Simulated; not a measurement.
# Structures of Ca₃Mn: which is lowest?

Plane-wave DFT with scalar-relativistic PAW potentials, cutoff 420 eV, Γ-centred meshes chosen by cell and gap, Gaussian smearing with energies taken to zero width. Every cell was relaxed (cell and atoms) in a run of its own, within the symmetry of its start. Functional: PBE.

Relaxed structures (starts from databases or built by putting these elements on another compound's sites):
A. Pm-3n, 8 atoms in the computed cell, a = 6.450 Å; sites (symmetry × multiplicity) Ca -4m.2 × 6, Mn m-3. × 2; start: built
B. Pm-3m, 4 atoms in the computed cell, a = 5.111 Å; sites (symmetry × multiplicity) Ca 4/mm.m × 3, Mn m-3m × 1; start: built

Question: Rank them by energy. Could pressure change the order?

Answer:
| structure | group | E − E(lowest) (meV/atom) | V (Å³/atom) | gap on mesh (eV) |
| --- | --- | --- | --- | --- |
| B | Pm-3m | 0.0 | 33.37 | 0.00 |
| A | Pm-3n | 37 | 33.53 | 0.00 |

B is lowest, 37 meV/atom under A. The lowest is also the densest of these, so pressure wouldn't bring one of the others in at first order. Other structures may lie lower than all of these, and vibrations aren't counted.

Only parallel moments were tried here. Magnetic cells started from one order each; another order can shift an energy by tens of meV per atom.

Time and hardware: of two timed runs behind this (PBE cell relaxation; inputs of 4 to 8 atoms), the shorter took 69 s of wall time and the longer 1.8 min, on one thread of Arm Neoverse V1 or Intel Xeon 6975P-C (Granite Rapids). The hosts were shared with other jobs. The program was a development build.
